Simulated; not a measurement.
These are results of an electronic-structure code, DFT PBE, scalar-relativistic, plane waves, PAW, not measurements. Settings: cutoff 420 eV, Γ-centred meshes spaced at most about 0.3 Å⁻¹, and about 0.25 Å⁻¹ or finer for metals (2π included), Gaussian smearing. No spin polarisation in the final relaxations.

Temperature and zero-point effects are left out. All come from trial cells, and lower structures may exist.

Question: Which of these relaxed structures of KSr₃Mg is the lowest in energy?
A.

```
CELL_PARAMETERS angstrom
6.66259 0.00000 0.00000
0.00000 6.66259 0.00000
0.00000 0.00000 6.66259
ATOMIC_POSITIONS crystal
K 0.50000 0.50000 0.50000
Sr 0.50000 0.00000 0.00000
Sr 0.00000 0.50000 0.00000
Sr 0.00000 0.00000 0.50000
Mg 0.00000 0.00000 0.00000
```

B.

```
CELL_PARAMETERS angstrom
7.83615 0.00000 0.00000
-3.91807 6.78630 0.00000
0.00000 0.00000 6.84388
ATOMIC_POSITIONS crystal
K 0.00000 0.00000 0.00000
Sr 0.50000 0.00000 0.50000
Sr 0.00000 0.50000 0.50000
Sr 0.50000 0.50000 0.50000
Mg 0.00000 0.00000 0.50000
```

C.

```
CELL_PARAMETERS angstrom
6.92283 0.00000 0.00000
0.00000 6.92283 0.00000
0.00000 0.00000 6.92283
ATOMIC_POSITIONS crystal
K 0.50000 0.50000 0.50000
Sr 0.00000 0.50000 0.50000
Sr 0.50000 0.00000 0.50000
Sr 0.50000 0.50000 0.00000
Mg 0.00000 0.00000 0.00000
```

D.

```
CELL_PARAMETERS angstrom
8.43080 0.00000 0.00000
-4.21540 7.30129 0.00000
0.00000 0.00000 6.57583
ATOMIC_POSITIONS crystal
K 0.00000 0.00000 0.50000
Sr 0.50000 0.00000 0.50000
Sr 0.00000 0.50000 0.50000
Sr 0.50000 0.50000 0.50000
Mg 0.00000 0.00000 0.00000
```

Answer: A. It has the antiperovskite type, space group Pm-3m (No. 221); the next, B, with space group P6/mmm (No. 191), lies 227 meV/atom higher. Counting all near atoms (those within 1.25 times the shortest distance at each site; a plus sign parts nearer from farther groups), the lowest has K 12+8, Sr 2, Mg 6 and the next has K 2, Sr 6, Mg 2+6. Even the lowest lies +0.18 eV/atom against the elements.

A magnetic state wasn't ruled out in cells without spin, among them Pm-3m at 59.2 Å³/atom, Pm-3m at 66.4 Å³/atom. Cells relaxed within their symmetry can be saddle points. Some types were kept out of the candidates beforehand, so the set may lack a known form.

Cost: 4 of the runs behind this (PBE cell relaxation; inputs of 5 atoms) needed 22 to 79 s of wall time each, on one thread of Arm Neoverse V1. Launch command: `dft run input.yaml --threads 1 --pin off --max-ram 2560MiB --backend cpu --events-out ev --progress --plain --runs-dir out`. The hosts were shared, so the times are rough. The program was a development build.
